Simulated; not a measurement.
**Cr₂Ru single point**

Input file of the program:

```yaml
crystal:
  lattice:
    - [0.0, 4.325431, 4.325431]
    - [4.325431, 0.0, 4.325431]
    - [4.325431, 4.325431, 0.0]
  atoms:
    - { symbol: Ru, position: [0.0, 0.0, 0.0] }
    - { symbol: Ru, position: [0.25, 0.25, 0.25] }
    - { symbol: Cr, position: [0.625, 0.625, 0.625] }
    - { symbol: Cr, position: [0.125, 0.625, 0.625] }
    - { symbol: Cr, position: [0.625, 0.625, 0.125] }
    - { symbol: Cr, position: [0.625, 0.125, 0.625] }
kpoints:
  mp_grid: { grid: [5, 5, 5], shift: [0, 0, 0] }
  band_path:
    path:
      - [0.0, 0.0, 0.0]
      - [0.5, 0.0, 0.5]
      - [0.625, 0.25, 0.625]
      - [0.375, 0.375, 0.75]
      - [0.0, 0.0, 0.0]
      - [0.5, 0.5, 0.5]
      - [0.5, 0.25, 0.75]
      - [0.5, 0.0, 0.5]
    npoints: 8
magnetization:
  noncollinear: true
  spin_orbit: true
scf:
  occupations: { method: gaussian, width: 0.0124 }
  lower_state_search: "off"
  max_iter: 200
hamiltonian:
  pseudopotentials: { kind: paw_fr }
  xc: pbe
  hubbard:
    projectors: all-electron-ortho-atomic
    sites: [{ species: Ru, l: d, u_eff: 2.61 }]
basis:
  ecutwfc: 420
  fft_grid_basis: typed
output:
  forces: true
  stress: true
  eigenvalues: true
  bader: true
  populations: true
  elf: true
  write_potential: true
  volumetric_format: npy
  dos:
    e_range: [-12, 8]
    de: 0.05
    projected: { site_lists: { Cr: [Cr], Ru: [Ru] } }
    method: { smearing: { sigma: 0.1, scheme: gaussian } }
checkpoint:
  read: saved_state
```

The run starts from an earlier solution of this cell. The state carries no moments; the state need not be the lowest.

Excerpt of what it printed:

```
Magnetization: |M| = 0.0000 μB,  M = (+0.0000, +0.0000, +0.0000) μB
Absolute magnetization: 0.0000 μB (∫|m|)
  site 0: m = (+0.0000, +0.0000, +0.0000) μB, |m| = 0.0000 μB  (R = 1.48 Å)
  site 1: m = (+0.0000, +0.0000, +0.0000) μB, |m| = 0.0000 μB  (R = 1.48 Å)
  site 2: m = (+0.0000, +0.0000, +0.0000) μB, |m| = 0.0000 μB  (R = 1.26 Å)
  site 3: m = (+0.0000, +0.0000, +0.0000) μB, |m| = 0.0000 μB  (R = 1.26 Å)
  site 4: m = (+0.0000, +0.0000, +0.0000) μB, |m| = 0.0000 μB  (R = 1.26 Å)
  site 5: m = (+0.0000, +0.0000, +0.0000) μB, |m| = 0.0000 μB  (R = 1.26 Å)
Free energy (F): -25247.8993 eV
Harris-Foulkes:  -25247.8993 eV  (|F-HF|=8.15e-10)
Internal energy: -25247.8972 eV  (E = F + TS)
E sigma→0 (E₀):  -25247.8983 eV
Entropy (-TS):   -0.0022 eV (-0.359 meV/atom)
Fermi energy:    7.1224 eV
--- Per-component energies (eV) ---
  E_band       = -1807.4042
  E_kinetic    = 2345.6647
  E_local      = -11566.2658  (includes V_loc(G=0)·N_el)
  E_nonlocal   = 1019.1385
  E_hartree    = 4477.2859
  E_xc         = -903.1384
  E_vxc        = -1140.8150  (∫ρ·V_xc dr)
  E_hubbard    = 2.6440  (on-site DFT+U / exact-exchange correction)
  E_vhub       = -13.6179  (the Hubbard potential's part of the band-sum identity)
  E_paw        = -11708.5999  (= ΣΔE_a)
  E_vpaw       = -1406.0806  (= ΣTr[D̂ρ^β])
  E_aug_tail   = 0.0011  (compensation charges beyond the density's cutoff)
  E_ewald      = -8914.6273
  E_smearing   = -0.0022  (= −TS)
--- Stress (GPa, compression-positive) ---
      -29.4168       0.0000       0.0000
        0.0000     -29.4168       0.0000
        0.0000       0.0000     -29.4168
  P = ⅓ Tr σ = -29.4168 GPa (-294.168 kbar)
--- Bader charges: 6 sites ---
  site symbol  charge [e]  shift [e]  m_x [muB]  m_y [muB]  m_z [muB]
     0     Ru     -0.2746     0.0000     0.0000     0.0000     0.0000
     1     Ru     -0.2746     0.0000     0.0000     0.0000     0.0000
     2     Cr      0.1373     0.0000     0.0000     0.0000     0.0000
     3     Cr      0.1373     0.0000     0.0000     0.0000     0.0000
     4     Cr      0.1373     0.0000     0.0000     0.0000     0.0000
     5     Cr      0.1373     0.0000     0.0000     0.0000     0.0000
```

Origin: a known structure type with other elements, at an estimated volume, so it need not be a known compound. Caveats: started without moments under time reversal, so no moment could form; atoms or cell far from equilibrium.

The run behind this (6 atoms in its input) took 71 s of wall time on 2 threads (processor not recorded). The program was a development build.
